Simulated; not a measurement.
MoWS₄ (P-6m2) at 2 levels of theory

One geometry, relaxed with PBE; plane waves with PAW potentials, scalar-relativistic. No spin polarisation. Gaps are the least over mesh and band path; pressure is positive in compression.

Space group P-6m2 (No. 187). a = 3.187 Å, b = 3.187 Å, c = 15.633 Å, α = 90.00°, β = 90.00°, γ = 120.00°
```
atom  site  symmetry       x       y       z
  Mo    1b      -6m2  0.0000  0.0000  0.5000
   W    1a      -6m2  0.0000  0.0000  0.0000
   S    2h       3m.  0.3333  0.6667  0.1005
   S    2h       3m.  0.3333  0.6667  0.5999
```

```
level  cutoff (eV)   k mesh  gap (eV)  pressure (GPa)
  PBE          420  12×12×2      1.38             0.0
```

Task: What comes out on the same cell with r2SCAN?

Result:
| level | cutoff (eV) | k mesh | gap (eV) | pressure (GPa) |
| --- | --- | --- | --- | --- |
| r2SCAN | 500 | 12×12×2 | 1.46 | -1.3 |

Spin-orbit coupling matters for the bands of heavy elements and is left out. The cell holds layers, chains or molecules and no dispersion correction was added, so their binding is poorly described.

It was reached by relaxing an invented guess, and it needn't be the stable form of this composition.

Wall times with 6 atoms in the input, where recorded: PBE cell relaxation, 19 s; PBE single point, 70 s; r2SCAN single point, 1.7 min. They ran on one thread of Intel Xeon 6975P-C (Granite Rapids). This isn't a like-for-like benchmark. The hosts were shared, and the program was a development build.
